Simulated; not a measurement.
LaMg$_{2}$Pd: relaxation

Input:

```yaml
crystal:
  lattice:
    - [4.502265, 0.0, 0.0]
    - [2.251133, -5.287451, 0.0]
    - [0.0, 0.0, -8.06529]
  atoms:
    - { symbol: Pd, position: [0.77164, 0.45672, 0.75] }
    - { symbol: Pd, position: [0.22836, 0.54328, 0.25] }
    - { symbol: La, position: [0.05961, 0.88078, 0.75] }
    - { symbol: La, position: [0.94039, 0.11922, 0.25] }
    - { symbol: Mg, position: [0.35019, 0.29962, 0.9447] }
    - { symbol: Mg, position: [0.64981, 0.70038, 0.4447] }
    - { symbol: Mg, position: [0.64981, 0.70038, 0.0553] }
    - { symbol: Mg, position: [0.35019, 0.29962, 0.5553] }
  symmetry: { tolerance: 0.0003 }
kpoints:
  mp_grid: { grid: [6, 6, 3], shift: [0, 0, 0] }
magnetization:
  spin_polarized: false
scf:
  occupations: { method: fermi_dirac }
  lower_state_search: "off"
hamiltonian:
  pseudopotentials: { kind: paw }
  xc: pbe
basis:
  ecutwfc: 420
  fft_grid_basis: typed
relax:
  max_steps: 60
  cell: { p_target: 5.0 }
  f_tol: 0.03
output:
  forces: true
  stress: true
  eigenvalues: true
  bader: true
  populations: true
  elf: true
  write_potential: true
  volumetric_format: npy
  dos:
    e_range: [-12, 8]
    de: 0.05
    projected: { site_lists: { La: [La], Mg: [Mg], Pd: [Pd] } }
  write_density: true
checkpoint:
  read: saved_state
```

The command:

```bash
dft run input.yaml --threads 2 --pin off --max-ram 2560MiB --backend cpu --events-out ev --progress --plain --runs-dir out
```

Origin of the cell: a known structure type with other elements, at an estimated volume, so it need not be a known compound.

The smearing width isn't typed, so it takes its default of 0.1 eV.

The saved state is a converged single point of the same cell.

Steps («new basis» is an SCF on plane waves selected anew at the same cell):

```json
{"step": "1", "ΔH (meV/atom)": "0.0", "max force component (eV/Å)": "0.218", "P (GPa)": "-0.25", "volume (Å³)": "192.00", "SCF iterations": "6", "step was": "accepted"}
{"step": "2", "ΔH (meV/atom)": "-31.1", "max force component (eV/Å)": "0.135", "P (GPa)": "7.98", "volume (Å³)": "170.54", "SCF iterations": "7", "step was": "accepted"}
{"step": "3", "ΔH (meV/atom)": "-39.1", "max force component (eV/Å)": "0.073", "P (GPa)": "4.73", "volume (Å³)": "177.65", "SCF iterations": "7", "step was": "accepted"}
{"step": "4", "ΔH (meV/atom)": "-39.6", "max force component (eV/Å)": "0.027", "P (GPa)": "4.97", "volume (Å³)": "177.07", "SCF iterations": "6", "step was": "accepted"}
{"step": "5", "ΔH (meV/atom)": "-39.7", "max force component (eV/Å)": "0.007", "P (GPa)": "5.00", "volume (Å³)": "177.04", "SCF iterations": "6", "step was": "accepted"}
{"step": "6", "ΔH (meV/atom)": "-39.5", "max force component (eV/Å)": "0.007", "P (GPa)": "5.01", "volume (Å³)": "177.04", "SCF iterations": "7", "step was": "new basis"}
```

The starting structure.

Space group Cmcm (No. 63); the run's cell has a = 4.502 Å, b = 5.747 Å, c = 8.065 Å, α = 90.00°, β = 90.00°, γ = 66.94°. Shortest distances: Mg–Pd 2.78 Å, La–Pd 3.05 Å, Mg–Mg 3.14 Å, La–Mg 3.45 Å.

After:

Space group Cmcm (No. 63); the run's cell has a = 4.281 Å, b = 5.567 Å, c = 8.048 Å, α = 90.00°, β = 90.00°, γ = 67.39°. Shortest distances: Mg–Pd 2.76 Å, La–Pd 2.91 Å, Mg–Mg 3.09 Å, La–Mg 3.35 Å.

```
CELL_PARAMETERS angstrom
4.28055 0.00000 0.00000
2.14028 -5.13930 0.00000
0.00000 0.00000 -8.04768
ATOMIC_POSITIONS crystal
Pd 0.77937 0.44126 0.75000
Pd 0.22063 0.55874 0.25000
La 0.06210 0.87580 0.75000
La 0.93790 0.12420 0.25000
Mg 0.34966 0.30067 0.94605
Mg 0.65034 0.69933 0.44605
Mg 0.65034 0.69933 0.05395
Mg 0.34966 0.30067 0.55395
```

```yaml
Enthalpy_lowered_by: 39.5 meV/atom
Volume_change: -7.79 %
Final_pressure: 5.01 GPa
Relaxation_steps_listed: 6
```

Caveats: no spin-orbit coupling, though heavy elements are present; the relaxation held the start's symmetry, so the end may be a saddle point.

It ran for 110 s on 2 threads of Arm Neoverse V1, with other jobs on the host, peak memory 0.64 GiB, from a saved density.
